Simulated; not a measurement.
The cell below belongs to a search over invented structures; it isn't taken from experiment.

Input and command of a plane-wave DFT calculation:

```yaml
crystal:
  lattice:
    - [6.3841112612, -0.1844407257, 0.0472507203]
    - [2.6505211118, 6.2001199519, 0.0406257929]
    - [2.3430428272, 1.289973327, 7.2962370656]
  atoms:
    - { symbol: Cs, position: [0.3884658524, 0.4887664844, 0.2741501215] }
    - { symbol: Cs, position: [0.6115341476, 0.5112335156, 0.7258498785] }
    - { symbol: Li, position: [0.6276807958, 0.9846391824, 0.3444053641] }
    - { symbol: Li, position: [0.6226350988, 0.9843055384, 0.8509822384] }
    - { symbol: Li, position: [0.3773649012, 0.0156944616, 0.1490177616] }
    - { symbol: Li, position: [0.3723192042, 0.0153608176, 0.6555946359] }
    - { symbol: Ga, position: [0.0, 0.0, 0.0] }
    - { symbol: Ga, position: [0.0, 0.0, 0.5] }
    - { symbol: "N", position: [0.2965808252, 0.9878618254, 0.4278687644] }
    - { symbol: "N", position: [0.307781627, 0.9361435587, 0.9392092125] }
    - { symbol: "N", position: [0.692218373, 0.0638564413, 0.0607907875] }
    - { symbol: "N", position: [0.7034191748, 0.0121381746, 0.5721312356] }
basis:
  ecutwfc: 420
kpoints:
  mp_grid: { grid: [6, 6, 4] }
hamiltonian:
  xc: pbe
scf:
  occupations: { method: gaussian, width: 0.02 }
output:
  forces: true
  stress: true
  eigenvalues: true
relax:
  adjacent_minimum: "off"
  f_tol: 0.01
  max_steps: 30
  cell: { stress_tol: 0.1, fix: [volume] }
```

```bash
dft run input.yaml --threads 1 --pin off --max-ram 2560MiB --backend cpu --events-out ev --progress --plain --runs-dir out
```

Processor: AMD EPYC 9R45 96-Core Processor (Zen 5), 1 thread, on a host shared with other jobs.

Estimate time, memory and problem size.

About 2.6 min, peak memory 1.1 GiB. It solves 50 bands at 76 k points (after reduction by symmetry) with about 5703 plane waves, in 51 SCF iterations over 7 ionic steps.
